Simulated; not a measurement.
Theory: DFT PBE, scalar-relativistic, plane waves, PAW. Settings: cutoff 420 eV, Γ-centred meshes spaced at most about 0.3 Å⁻¹, and about 0.25 Å⁻¹ or finer for metals (2π included), Gaussian smearing. No spin polarisation.

Formation energies are uncorrected and refer to the elements' standard structures at the same level.

These are static total energies at zero pressure. The comparison covers the computed candidates alone. The reference form of S is held partly by dispersion forces, which this level lacks.

A search for Mg₄S gave 5 distinct relaxed structures. Coordination counts Mg atoms around S (those within 1.25 times the shortest such distance or 1.15 times the sum of covalent radii). Cells relaxed within their symmetry can be saddle points.

Question: Which structure of Mg₄S came out lowest?

Answer: The one with space group P-3m1 (No. 164), reached from: a cell proposed by chemical analogy. It has a = 3.501 Å, c = 21.180 Å, 22.5 Å³/atom, no gap on the mesh. Mg on a site of symmetry 3m has 6 Mg at 3.20–3.21 Å and 6 Mg at 3.50 Å; Mg on a second site of symmetry 3m has 6 Mg at 3.20–3.21 Å and 6 Mg at 3.50 Å; Mg on a site of symmetry -3m has 6 S at 2.55 Å; S is surrounded by 6 Mg at 2.55 Å; 2 more sites not described. Its energy over the elements is −0.46 eV/atom. A negative formation energy is needed for stability but isn't enough: competing phases decide. An observed structure of this formula, if there is one, may be missing.

```
Mg S
1.0
     3.50069    0.00000    0.00000
    -1.75035    3.03169    0.00000
     0.00000    0.00000   21.17958
Mg S
8 2
Direct
  0.00000 0.00000 0.73513
  0.66667 0.33333 0.61795
  0.00000 0.00000 0.00000
  0.66667 0.33333 0.14711
  0.33333 0.66667 0.85289
  0.00000 0.00000 0.26487
  0.33333 0.66667 0.38205
  0.00000 0.00000 0.50000
  0.33333 0.66667 0.07358
  0.66667 0.33333 0.92642
```

Question: How much higher is the P4/mmm structure with 22.3 Å³/atom and coordination S 6 (reached from: random cell)?

Answer: 78 meV/atom. It has no gap on its mesh.

Question: How much higher is the I4/mmm structure with 21.3 Å³/atom and coordination S 8 (reached from: Ti4Pd type (I4/mmm))?

Answer: 148 meV/atom. It has no gap on its mesh.

Some structure types and database cells were kept out of the candidates from the start, so a known form may be missing.
